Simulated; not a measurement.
Wurtzite AlAs, relaxed with r2SCAN: the symmetry is P6_3mc (No. 186, hexagonal); conventional cell a = 4.007 Å, c = 6.584 Å, 22.89 Å³ an atom. Al has 4 As at 2.46–2.47 Å; As has 4 Al at 2.46–2.47 Å. One-shot G0W0@PBE on a 6×6×2 mesh (contour deformation, no spin-orbit coupling), from a PBE gap of 1.755 eV over the mesh points (the G0W0 gap is indirect on the mesh); the number N of bands summed and the screening cutoff rise together. These are computed values for a spin-unpolarised cell that may be hypothetical; none is a measurement.

```csv
N,cutoff (eV),1000/N,G0W0 gap (eV)
166,80,6.024,2.314
362,140,2.762,2.461
```

Question: Lay a straight line in 1000/N through these rows.

Answer: The slope is -0.0451 eV per unit of 1000/N and the intercept 2.585 eV.

Question: Predict the gap at N = 650 (210 eV).

Answer: 2.585 + (-0.0451) × 1.538 = 2.516 eV; the run gives 2.519 eV, +0.003 eV from the line.

Question: With that run's result added, what limit do the last two rows suggest?

Answer: Their slope is (2.519 − 2.461)/(1.538 − 2.762) = -0.0474, which meets 1/N = 0 at 2.59 eV, against 2.585 eV from the first line. The two lines nearly agree; the k mesh isn't extrapolated.

The runs are scalar-relativistic, without spin-orbit coupling.

Timing: 3 timed runs behind this (inputs of 4 atoms) took 49 s to 24 min of wall time each, on 2 threads of Arm Neoverse V2. Launch command: `dft run input.yaml --threads 2 --pin off --max-ram 3686MiB --backend cpu --events-out ev --progress --plain --runs-dir out`. The hosts were shared, so the times are rough. The program was a development build.
